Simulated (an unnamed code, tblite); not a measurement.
Cd$_{2}$SeO: GFN2-xTB, run from Python

These are simulated results from tblite 0.8.0, not measurements. The cell was built from a prototype and was relaxed with r2SCAN in plane waves (unnamed code). It may be hypothetical. All runs are without spin polarisation.

The symmetry is R-3m (No. 166, trigonal); conventional cell a = 3.682 Å, c = 18.031 Å, 17.64 Å³ an atom. O is surrounded by 6 Cd at 2.46 Å; Se is surrounded by 6 Cd at 2.77 Å; Cd is surrounded by 3 O at 2.46 Å and 3 Se at 2.77 Å.

tblite solves periodic systems at the zone centre alone, so the script builds a cluster of 3×3×1 conventional cells (108 atoms), which folds in a coarse mesh of k points.

Input script:

```python
import json
from ase import Atoms
from ase.build import make_supercell
from ase.units import Bohr, GPa, Hartree
from tblite.interface import Calculator

atoms = Atoms(['O', 'Se', 'Cd', 'Cd'],
              cell=[[1.84075562, 1.06276075, 6.01047672], [-1.84075562, 1.06276075, 6.01047672], [0.0, -2.1255215, 6.01047672]],
              scaled_positions=[[1.0, 0.0, 0.0], [0.5, 0.5, 0.5], [0.264743077, 0.264743077, 0.264743077], [0.735256923, 0.735256923, 0.735256923]],
              pbc=True)
cluster = make_supercell(atoms, [[3, -3, 0], [0, 3, -3], [1, 1, 1]])
calc = Calculator('GFN2-xTB', cluster.numbers, cluster.positions / Bohr, lattice=cluster.cell[:] / Bohr, periodic=cluster.pbc)
calc.set('temperature', 0.02 / Hartree)
calc.set('max-iter', 150)
res = calc.singlepoint()
levels = res.get('orbital-energies') * Hartree
nv = round(res.get('orbital-occupations').sum() / 2)
cells = len(cluster) // len(atoms)
out = {'energy_per_cell': res.get('energy') * Hartree / cells, 'homo': levels[nv - 1], 'lumo': levels[nv],
       'stress': (-res.get('virial') * Hartree / cluster.get_volume() / GPa).tolist(), 'charges': res.get('charges')[:len(atoms)].tolist(), 'electrons': 2 * nv / cells}
json.dump(out, open('results.json', 'w'))
for key, value in out.items():
    print(key, value)
```

Command: `python run.py`.

The log:

```
------------------------------------------------------------
  cycle        total energy    energy error   density error
------------------------------------------------------------
      1     -212.6944105819  -2.1304948E+02   4.8872723E-01
      2     -230.3224601285  -1.7628050E+01   1.9634006E-01
      3     -230.8894623842  -5.6700226E-01   1.0788746E-01
      4     -231.0941255532  -2.0466317E-01   1.4904773E-01
      5     -231.7204369521  -6.2631140E-01   4.9961711E-02
      6     -231.3997080112   3.2072894E-01   4.8265137E-02
      7     -231.6218455650  -2.2213755E-01   2.9053113E-02
      8     -231.5923511891   2.9494376E-02   3.2157219E-02
      9     -231.6860091957  -9.3658007E-02   2.2717199E-02
     10     -231.7661790290  -8.0169833E-02   1.6914257E-02
     11     -231.7635928649   2.5861641E-03   1.7106363E-02
     12     -231.8064912376  -4.2898373E-02   1.3034746E-02
     13     -231.8001044701   6.3867674E-03   1.2855314E-02
     14     -231.8332828271  -3.3178357E-02   7.3319761E-03
     15     -231.8467000800  -1.3417253E-02   2.3957978E-03
     16     -231.8471678169  -4.6773689E-04   1.4219616E-03
     17     -231.8457629639   1.4048530E-03   2.5664684E-03
     18     -231.8414902109   4.2727529E-03   4.4941059E-03
     19     -231.8473147997  -5.8245888E-03   1.1807237E-03
     20     -231.8474427178  -1.2791807E-04   9.6657738E-04
     21     -231.8475302606  -8.7542864E-05   7.9564307E-04
     22     -231.8476119341  -8.1673432E-05   6.0375721E-04
     23     -231.8477102497  -9.8315649E-05   2.1523018E-04
     24     -231.8477196671  -9.4173975E-06   1.1805355E-04
     25     -231.8477240192  -4.3520509E-06   1.3665660E-05
     26     -231.8477237248   2.9440540E-07   3.3279713E-05
     27     -231.8477237661  -4.1313541E-08   2.9567182E-05
     28     -231.8477238442  -7.8115278E-08   2.5129114E-05
     29     -231.8477239048  -6.0586132E-08   2.1034044E-05
     30     -231.8477239182  -1.3444975E-08   1.9943076E-05
------------------------------------------------------------

energy_per_cell -233.66288571886705
homo -11.182044134088164
lumo -11.182044049580382
stress [[3.262285557902794, -9.994922660322459e-06, 1.9529921778812893e-07], [-9.994922660169085e-06, 3.2622740607132026, -3.2844287631959056e-07], [1.9529921767113734e-07, -3.2844287628510615e-07, 1.3307001311291697]]
charges [-0.6030606563779048, -0.3864702637501518, 0.4946996072045634, 0.4946972010217361]
electrons 16.0
```

The cycle table is in hartree for the whole cluster, and the lines after it are in eV (the energy for one cell). The printed stress is in GPa and positive in compression, and the pressure is its mean diagonal.

GFN2-xTB gives no gap at the points read. On the same cell, plane-wave PBE (unnamed code, 8×8×8 k points and the special points) gives no gap (an overlap of 0.26 eV at the points read) and r2SCAN no gap (an overlap of 0.22 eV at the points read); on shared hosts these took about 10 and 24 core-seconds on the 4-atom cell.

The same script was run on cells scaled at fixed shape and fractional coordinates:

```tsv
volume (Å³/atom)	energy (meV/atom)	pressure (GPa, positive in compression)	gap (eV)
15.52	72.4	9.19	0.00
16.58	25.9	5.18	0.00
17.64	0.0	2.62	0.00
18.70	-9.6	0.23	0.00
19.75	-3.2	-2.22	0.00
```

A Birch-Murnaghan fit puts the minimum at 18.77 Å³/atom, 6.4 % above the given cell, with a bulk modulus of 39.9 GPa at fixed shape.

xTB was fitted mostly to molecules, and a small cluster samples few k points, so gaps, pressures and kinks along a curve can be far from a solid's.

Spin-orbit coupling is left out.
